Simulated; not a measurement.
Theory: DFT PBE, scalar-relativistic, plane waves, PAW. Cutoff 420 eV, Γ-centred meshes of about 0.25 Å⁻¹ or finer for metals and 0.3 Å⁻¹ for insulators (2π included), Gaussian smearing. No spin polarisation.

A search over trial structures of ZrTi2B3 gave this relaxed cell.

```xyz
6
Lattice="4.9410 0.0000 0.0000 -2.4705 4.2790 0.0000 0.0000 0.0000 3.5453" Properties=species:S:1:pos:R:3 pbc="T T T"
Zr    0.0000    0.0000    1.7727
Ti    2.4705    1.4263    0.0000
Ti    0.0000    2.8527    0.0000
B     1.2353    2.1395    1.7727
B     2.4705    0.0000    1.7727
B    -1.2353    2.1395    1.7727
```

Wave vectors count in units of this cell's reciprocal vectors.

Task: Is this structure dynamically stable, and if not, what does it turn into?

Result: No. The phonons on a 2×2×2 q mesh of the computed 6-atom cell go imaginary, to 386i cm⁻¹ at q = (0.00, 0.00, -0.50). (Phonon run: 6×6×10 k mesh, Gaussian smearing of 0.10 eV.) With atoms moved at random and symmetry off, it falls by 84 meV/atom into Amm2 (No. 38). Conventional cell: a = 3.637 Å, b = 4.651 Å, c = 8.864 Å. Around Zr lie 6 B at 2.45–2.58 Å, 6 Ti at 3.04–3.11 Å, 4 Ti at 3.56 Å and 1 B at 3.58 Å; Ti on its first site has 2 B at 2.15 Å, 4 B at 2.32 Å, 2 Ti at 2.75 Å, 1 Ti at 2.96 Å, 2 Zr at 3.04 Å and 4 Zr at 3.56 Å; Ti on its second site is surrounded by 4 B at 2.36 Å, 2 B at 2.57 Å, 2 Ti at 2.75 Å, 1 Ti at 2.96 Å and 4 Zr at 3.11 Å; B on a site of symmetry m is surrounded by 1 B at 1.82 Å, 1 B at 2.01 Å, 4 Ti at 2.32–2.36 Å and 2 Zr at 2.45–2.58 Å; 1 more site not described.

```
Zr Ti B
1.0
     3.63677    0.00000    0.00000
     0.00000    2.32526    4.43180
     0.00000   -2.32526    4.43180
Zr Ti B
1 2 3
Direct
  0.50000 0.96247 0.96247
  0.00000 0.68738 0.68738
  0.00000 0.35347 0.35347
  0.50000 0.02392 0.41466
  0.50000 0.55846 0.55846
  0.50000 0.41466 0.02392
```

Phonons of metals hang on the k mesh and the smearing.

Wall-clock times, where recorded: PBE cell relaxation (2 runs, 6 atoms), 14 to 35 s each on one thread; PBE phonon run, 2 min on 3 threads. They ran on AMD EPYC 9R45 (Zen 5). Launch command of the longest: `dft run input.yaml --threads 3 --pin off --max-ram 7680MiB --backend cpu --events-out ev --progress --plain --runs-dir out`. This isn't a like-for-like benchmark. The hosts were shared, so the times are rough. The program was a development build.
